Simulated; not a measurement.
A crystal relaxed with r2SCAN in a plane-wave code has space group Pca2_1 (No. 29) and a = 5.287 Å, b = 5.073 Å, c = 5.098 Å.

| atom | site | x | y | z |
| --- | --- | --- | --- | --- |
| Zr | 4a | 0.0306 | 0.2665 | 0.2409 |
| Xx | 4a | 0.3659 | 0.0678 | 0.3825 |
| Xx | 4a | 0.7294 | 0.4636 | 0.4896 |

r2SCAN gives an indirect gap of 4.40 eV, from Γ to Y; the least direct gap is 4.52 eV at S–Y (0.90 of the way from S). With HSE06 the valence top lies at Γ and the conduction bottom at Y, 5.51 eV higher; the smallest vertical gap, at S–Y (0.90 of the way from S), is 5.63 eV. PBE gives an indirect gap of 3.89 eV, from Γ to Y; the least direct gap is 4.00 eV at S–Y (0.90 of the way from S). Meshes: r2SCAN 6×6×6, HSE06 4×4×4, PBE 6×6×6. r2SCAN's ε∞ is 4.9, 5.2 and 5.0 along x, y and z.

Problem. Which element is Xx?
A. S
B. O
C. Te
D. Se

Solution. B. Xx is O: ZrO2 on the sites of polar orthorhombic HfO2 (relaxed group Pca2_1). Zr has 7 O at 2.04–2.27 Å; O has 3 Zr at 2.04–2.16 Å; O has 4 Zr at 2.13–2.27 Å.

All values are calculated for a non-magnetic cell, which may be hypothetical.

The meshes of the hybrids are coarse, so their gaps aren't converged to the digits shown.

For a response run the program warns that the ground state's bands aren't all converged, so ε∞ carries an extra error.

Timing: 7 timed runs behind this (inputs of 12 atoms) needed 8.7 s to 2.2 min of wall time each (median 55 s), on one NVIDIA H100 GPU, with 2 threads of AMD EPYC 7R13 (Zen 3). Among them: r2SCAN single point, 8.7 s; PBE band structure, 8.8 s; r2SCAN relaxation, 21 s; PBE relaxation, 55 s; HSE06 single point, 2.2 min. This isn't a like-for-like benchmark. The hosts were shared with other jobs. The program was a development build.
